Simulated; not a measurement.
Cd₃HgS₄ (P-43m)

Method: DFT PBE, scalar-relativistic, plane waves, PAW.

Plane waves to 420 eV, a k mesh through Γ of 6×6×6 on the computed 8-atom cell and Gaussian smearing (0.02 eV); no spin polarisation.

The structure is relaxed at this level of theory with its symmetry kept, and needn't be the ground state of this composition.

Space group P-43m (No. 215), cubic, a = 5.942 Å. Cd is surrounded by 4 S at 2.57 Å; around Hg lie 4 S at 2.59 Å; S is surrounded by 3 Cd at 2.57 Å and 1 Hg at 2.59 Å.

* Volume per atom: 177.0 bohr³
* Formation energy from the elements' standard states (uncorrected): -0.530 eV/atom
* Kohn–Sham band gap: 0.62 eV, direct at Γ
* Orbital (Löwdin) character of the top 1 eV of the valence band: S 3p 88 %
* Orbital (Löwdin) character of the lowest 1 eV of the conduction band: Cd 5s 35 %, S 3p 28 %, Hg 6s 17 %, S 3s 16 %
* Electron masses at the edge by direction of the standard setting (m_e; one valley, along these axes only; no spin-orbit coupling): x: 0.081; y: 0.081; z: 0.081
* Hole masses at the edge by direction of the standard setting (m_e; one valley, along these axes only; no spin-orbit coupling): x: 0.80, 0.80, 0.084; y: 0.80, 0.80, 0.084; z: 0.80, 0.80, 0.084
* Bader charge by site (e): Cd (3 in the cell) 0.86, Hg (1 in the cell) 0.53, S (4 in the cell) -0.78

Spin-orbit coupling is left out, which matters for the bands of heavy elements.

The cell was found from a structure generator's guess, not taken from experiment. Kohn–Sham gaps at this level usually fall short of measured ones. Löwdin shares on free-atom orbitals overweight diffuse shells in the empty bands.

Wall times with 8 atoms in the input, where recorded: PBE cell relaxation, 2.2 min; PBE single point, 5.3 min. They ran on one thread of AMD EPYC (Zen 3). Launch command: `dft run input.yaml --threads 1 --pin off --max-ram 2560MiB --backend cpu --events-out ev --progress --plain --runs-dir out`. The times give a sense of scale, and aren't a controlled comparison. The hosts were shared, so the times are rough. The program was a development build.
